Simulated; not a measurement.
## Equation of state of niobium, bcc

The calculation used DFT, revPBE, plane waves (420 eV) with PAW, scalar-relativistic. The PAW files were generated under PBE, with cores re-solved for the functional.

The cell is scaled uniformly from the relaxed one, with fractional coordinates and shape fixed. Energies are extrapolated to zero smearing, pressures are those at the given smearing. Magnetic state: spin not included.

```csv
V (Å³/atom),E − E₀ (meV/atom),P (GPa)
16.148,166.9,26.88
16.882,69.7,16.34
17.616,16.5,7.57
18.350,-0.1,0.29
19.084,13.9,-5.74
19.818,53.0,-10.71
20.552,112.9,-14.80
```

Question: Fit a third-order Birch-Murnaghan equation.

Answer: V₀ = 18.36 Å³/atom, B₀ = 165 GPa, B₀′ = 3.6.

Run times: 7 timed runs behind this (revPBE equation of state) needed 1.6 to 2 s of wall time each (median 1.6 s), on 4 threads (processor not recorded). The program was a development build.
